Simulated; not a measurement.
# YbO (zincblende type): how the settings move a single-point run

Aim: see which settings change the result for YbO (zincblende type), by how much, and at what cost.

Method: reference: DFT, PBE, PAW with the program's default frozen-core files, scalar-relativistic.

1 further run of the same task is left out (it didn't finish).

**1. The starting structure**

It takes space group F-43m (No. 216, cubic). Conventional cell: a = 3.947 Å, b = 3.947 Å, c = 3.947 Å, α = 90.00°, β = 90.00°, γ = 90.00°. Yb (site symmetry -43m) has 4 O at 1.71 Å as nearest neighbours. Around O (site symmetry -43m) lie 4 Yb at 1.71 Å.

Coordinates:

```
Yb O
1.0
     0.00000    1.97358    1.97358
     1.97358    0.00000    1.97358
     1.97358    1.97358    0.00000
Yb O
1 1
Direct
  0.00000 0.00000 0.00000
  0.25000 0.25000 0.25000
```

**2. Baseline**

Input file input.yaml:

```yaml
crystal:
  lattice:
    - [0.0, 1.9735812103, 1.9735812103]
    - [1.9735812103, 0.0, 1.9735812103]
    - [1.9735812103, 1.9735812103, 0.0]
  atoms:
    - { symbol: Yb, position: [0.0, 0.0, 0.0] }
    - { symbol: O, position: [0.25, 0.25, 0.25] }
kpoints:
  mp_grid: { grid: [14, 14, 14] }
scf:
  occupations: { method: fermi_dirac, width: 0.1 }
hamiltonian:
  xc: pbe
  pseudopotentials: { kind: paw }
output:
  forces: true
  stress: true
  eigenvalues: true
basis:
  ecutwfc: 800
```

Launch:

```sh
$ dft run input.yaml --threads 1 --pin off --max-ram 3072MiB --backend cpu --events-out ev --progress --plain --runs-dir out
```

From the output:

```text
[...]
Basis set: ecut = 800 eV, 749 PW (Γ), exchange–correlation on 54×54×54 points (8 copies of the dense FFT grid, shifted against one another)
[...]
k-points: 104 of 2744 (time reversal used)
[...]
SCF iter   1: F=—  HF=-14352.629405 eV  |F-HF|=—  |Δ(HF+E_count)|=         —  Δρ=9.12e-2  dr2=8.85e-1  ethr=1.77e-3  ⟨swp⟩=7.9  Hψ=14571  notcnv=0
preconditioner: auto → none  [insulator: Δε(μ)=1.067 eV  Ē_g=16.434 eV  σ=0.100 eV  W_gap=0.98  n_scr=8 (ndim 8)  ℏωp=50.1 eV  f_vac=0.000  D(μ)=0.00/eV (n_scr^D=0)  ε∞_Penn≈10.3]
SCF iter   2: F=—  HF=-14352.453826 eV  |F-HF|=—  |Δ(HF+E_count)|=   1.76e-1  Δρ=1.42e-2  dr2=1.73e-2  ethr=1.77e-3  ⟨swp⟩=3.0  Hψ=4364  notcnv=0
[...]
SCF iter   6: F=—  HF=-14352.458760 eV  |F-HF|=—  |Δ(HF+E_count)|=   3.39e-6  Δρ=4.75e-5  dr2=2.21e-7  ethr=9.86e-9  ⟨swp⟩=2.7  Hψ=3506  notcnv=0
SCF iter   7: F=-14352.458760 eV  HF=-14352.458760 eV  |F-HF|=1.42e-10  |Δ(HF+E_count)|=   4.14e-8  Δρ=4.12e-6  dr2=1.18e-9  ethr=3.33e-10  ⟨swp⟩=9.9  Hψ=13501  notcnv=0
[...]
SCF converged after 7 iterations
Free energy (F): -14352.458760 eV
[...]
E sigma→0 (E₀):  -14352.457525 eV
[...]
Fermi energy:    32.493380 eV
[...]
  P = ⅓ Tr σ = 425.7495 GPa (4257.495 kbar)
[...]
```

Run time: 4.5 s. Hardware: 1 thread of AMD EPYC 9R14 (Zen 4), shared host; peak memory 0.44 GiB.

**3. Variant: scf.algorithm density_mixing, eigensolver.kind davidson, basis.precision f64**

Edit input.yaml of step 2 so:

```diff
@@ -12,2 +12,4 @@
   occupations: { method: fermi_dirac, width: 0.1 }
+  algorithm: density_mixing
+  eigensolver: { kind: davidson }
 hamiltonian:
@@ -19,3 +21,8 @@
   eigenvalues: true
+  write_density: true
+  write_potential: true
+  elf: true
+  volumetric_format: npy
 basis:
   ecutwfc: 800
+  precision: f64
```

Launch:

```sh
$ dft run input.yaml --threads 1 --pin off --max-ram 3072MiB --backend cpu --events-out ev --progress --plain --runs-dir out
```

What it wrote, shortened:

```text
[...]
Pseudopotentials: kind: paw
Pseudopotential: Yb, paw, valence charge 24, recommended cutoff 420 eV (normal)
Pseudopotential: O, paw, valence charge 6, recommended cutoff 420 eV (normal)
Functional definition: PBE
[...]
Crystal: 2 atoms, lattice volume = 15.374 Å³
Basis set: ecut = 800 eV, 749 PW (Γ), exchange–correlation on 54×54×54 points (8 copies of the dense FFT grid, shifted against one another)
Bands: 19, of which v1, the nominal top of the filled ones, is band 15 counted from 1 (14 counted from 0)
Symmetry: 24 space group operations
Space group: F-43m (ITA 216), of the structure as read, at distance tolerance 2.5e-5 Å
k-points: 104 of 2744 (time reversal used)
[...]
SCF iter   1: F=—  HF=-14352.629350 eV  |F-HF|=—  |Δ(HF+E_count)|=         —  Δρ=9.08e-2  dr2=8.75e-1  ethr=1.77e-3  ⟨swp⟩=7.0  Hψ=8772  notcnv=0
[...]
SCF iter   7: F=-14352.458760 eV  HF=-14352.458760 eV  |F-HF|=4.36e-9  |Δ(HF+E_count)|=   9.33e-9  Δρ=7.46e-6  dr2=4.62e-9  ethr=3.52e-10  ⟨swp⟩=3.9  Hψ=5146  notcnv=0  defer=1
the search or the solves at the SCF's close seem to have found levels that the self-consistency loop had missed (the run counts 1). By its estimate they hold under 1e-12 electrons; where the run keeps them, the occupations were computed again with them
[...]
SCF converged after 7 iterations
Free energy (F): -14352.458760 eV
[...]
E sigma→0 (E₀):  -14352.457525 eV
Entropy (-TS):   -0.002469 eV (-1.235 meV/atom)
Fermi energy:    32.493400 eV
[...]
--- Forces (eV/Å), atoms counted from 1 ---
  atom   1  Yb     0.00000000    -0.00000000    -0.00000000
  atom   2  O     -0.00000000     0.00000000     0.00000000
[...]
--- Stress (GPa, compression-positive) ---
      425.749319      -0.000000      -0.000000
        0.000000     425.749319       0.000000
       -0.000000       0.000000     425.749319
  P = ⅓ Tr σ = 425.7493 GPa (4257.493 kbar)
--- Band table (eV; the first three rows and the last of 104) ---
  k-point 0: bands = ["-20.8546", "8.5026", "8.5026", "8.5026", "9.5016", "21.4088", "21.4088", "21.4088", "28.8802", "30.9701", "30.9701", "30.9701", "31.2376", "31.2376", "31.2376", "34.6675", "38.3096", "38.3096", "43.8333"]
[...]
```

Run time: 6.9 s. Hardware: 1 thread of AMD EPYC 9R14 (Zen 4), shared host; peak memory 0.41 GiB.

Energy and cycle count are those of the reference, so the change (solver and arithmetic precision) left the result and the number of cycles as they were.

**4. Comparison**

| run | ending | energy change | pressure (GPa) | gap (eV) | force (eV/Å) | cycles | time |
| --- | --- | --- | --- | --- | --- | --- | --- |
| reference | converged | 0 | 425.7 | 0.51 | 0.00 | 7 | 4.5 s |
| 1: scf.algorithm density_mixing, eigensolver.kind davidson, basis.precision f64 | converged | 0.0 meV/atom | 425.7 | 0.51 | 0.00 | 7 | 6.9 s |

Times don't compare one to one where runs were asked for different outputs or read a saved state (see the inputs); cycles may leave out searches for a lower state.

Residual by cycle in the longest SCF loop of each run; runs are numbered as in the table. The quantity is the density residual dr2, in eV.

| cycle | reference | run 1 |
| --- | --- | --- |
| 1 | 0.885 | 0.875 |
| 2 | 0.0173 | 0.0167 |
| 3 | 0.00388 | 0.00475 |
| 4 | 2.3e-5 | 2.5e-5 |
| 5 | 3.0e-6 | 5.6e-6 |
| 6 | 2.2e-7 | 1.1e-7 |
| 7 | 1.2e-9 | 4.6e-9 |

What this shows: Energy and cycle count are those of the reference, so the change (solver and arithmetic precision) left the result and the number of cycles as they were. The structure is not at rest: the sound run finds 426 GPa, so these are no properties of the relaxed crystal.  The gap of the reference lacks spin-orbit coupling, though the cell holds Yb.
